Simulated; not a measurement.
# Cl (omega type): a single-point run

The task is a single-point run on Cl (omega type). The structure is shown as the input types it.

Method: DFT, PBE, PAW with the program's default frozen-core files, scalar-relativistic.

**1. The structure to begin with**

The structure is hexagonal, space group P6/mmm (No. 191). Conventional cell: a = 4.773 Å, b = 4.773 Å, c = 2.149 Å, α = 90.00°, β = 90.00°, γ = 120.00°. Around Cl (site symmetry 6/mmm) lie 2 Cl at 2.15 Å. Cl (site symmetry -6m2) has 2 Cl at 2.15 Å as nearest neighbours.

Coordinates:

```xyz
3
Lattice="4.7733 0.0000 0.0000 -2.3866 4.1338 0.0000 0.0000 0.0000 2.1488" Properties=species:S:1:pos:R:3 pbc="T T T"
Cl    0.0000    0.0000    0.0000
Cl    0.0000    2.7558    1.0744
Cl    2.3866    1.3779    1.0744
```

**2. Running it**

The input, input.yaml:

```yaml
crystal:
  lattice:
    - [4.7732515437, 0.0, 0.0]
    - [-2.3866257719, 4.1337570955, 0.0]
    - [0.0, 0.0, 2.1488391769]
  atoms:
    - { symbol: Cl, position: [0.0, 0.0, 0.0] }
    - { symbol: Cl, position: [0.3333333333, 0.6666666667, 0.5] }
    - { symbol: Cl, position: [0.6666666667, 0.3333333333, 0.5] }
kpoints:
  mp_grid: { grid: [8, 8, 11] }
  band_path:
    path:
      - [0.0, 0.0, 0.0]
      - [0.5, 0.0, 0.0]
      - [0.3333333333, 0.3333333333, 0.0]
      - [0.0, 0.0, 0.0]
      - [0.0, 0.0, 0.5]
      - [0.5, 0.0, 0.5]
      - [0.3333333333, 0.3333333333, 0.5]
      - [0.0, 0.0, 0.5]
      - [0.5, 0.0, 0.5]
    npoints: 8
scf:
  occupations: { method: fermi_dirac, width: 0.05 }
  max_iter: 80
hamiltonian:
  xc: pbe
  pseudopotentials: { kind: paw }
output:
  forces: true
  stress: true
  eigenvalues: true
  populations: true
basis:
  ecutrho_ratio: 2
```

Run with:

```console
$ dft run input.yaml --threads 1 --pin off --max-ram 3072MiB --backend cpu --events-out ev --progress --plain --runs-dir out
```

What happens when this is run?

This run ends as converged, with warnings (cutoff below recommended). It gives a pressure of 44 GPa, which is large; a structure far from rest gives such values too, whatever the setting.

In the input, basis.ecutrho_ratio is 2. The grid or cutoff for the density and potential is too coarse for the wavefunction basis: a density holds Fourier components up to twice the waves' wavevector.

The test: delete basis.ecutrho_ratio (the default then holds).

Cost: of two timed runs behind this (inputs of 3 atoms), the shorter needed 4.9 s of wall time and the longer 6.7 s, on one thread of Arm Neoverse V1. The hosts were shared, so the times are rough. The program was a development build.
